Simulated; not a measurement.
A relaxed cell of Ti₄N₃O is given with its symmetry left out. The cell was found from a structure generator's guess, not taken from experiment.

Level of theory: DFT PBE, scalar-relativistic, plane waves, PAW. Cutoff 420 eV, Γ-centred mesh, Gaussian smearing, no spin polarisation.

```cif
data_structure
_symmetry_space_group_name_H-M 'P 1'
_symmetry_Int_Tables_number 1
_cell_length_a 3.0112
_cell_length_b 3.0112
_cell_length_c 8.5199
_cell_angle_alpha 90.000
_cell_angle_beta 90.000
_cell_angle_gamma 90.000
_cell_volume 77.25
loop_
_atom_site_label
_atom_site_type_symbol
_atom_site_fract_x
_atom_site_fract_y
_atom_site_fract_z
_atom_site_occupancy
Ti1 Ti 0.00000 0.00000 0.00000 1
Ti2 Ti 0.50000 0.50000 0.25994 1
Ti3 Ti 0.00000 0.00000 0.50000 1
Ti4 Ti 0.50000 0.50000 0.74006 1
N1 N 0.00000 0.00000 0.24834 1
N2 N 0.50000 0.50000 0.50000 1
N3 N 0.00000 0.00000 0.75166 1
O1 O 0.50000 0.50000 0.00000 1
```

Formation energies are uncorrected and refer to the elements' standard structures at the same level (N₂, O₂ as molecules).

Question: Find its symmetry and describe it.

Answer: P4/mmm (No. 123), with N and O ordered on rock salt sites. Conventional cell: a = 3.011 Å, c = 8.520 Å. Ti on a site of symmetry 4/mmm is surrounded by 2 N at 2.12 Å and 4 O at 2.13 Å; Ti on a site of symmetry 4mm has 5 N at 2.05–2.13 Å and 1 O at 2.21 Å; N on a site of symmetry 4mm has 6 Ti at 2.12–2.14 Å; around O lie 6 Ti at 2.13–2.21 Å; 2 more sites not described.

Question: How far does it lie from the elements in energy?

Answer: −1.88 eV/atom. Whether it is stable depends on the other phases of the system, which aren't compared here.

Question: Is it a metal?

Answer: Yes, bands cross the Fermi level on the 12×12×6 mesh.

The last run used a 12×12×6 mesh (in the run's order of axes) for its 8-atom cell and Gaussian smearing of 0.10 eV. A later test with randomly moved atoms came back to the same energy, though modes that don't fit the test's cell weren't probed.

Wall-clock times with 8 atoms in the input, where recorded: PBE single point, 28 s; PBE cell relaxation (2 runs), 3 to 3.1 min each. They ran on one thread of Intel Xeon at 2.7 GHz. Launch command: `dft run input.yaml --threads 1 --pin off --max-ram 2560MiB --backend cpu --events-out ev --progress --plain --runs-dir out`. This isn't a like-for-like benchmark. The hosts were shared, and the program was a development build.
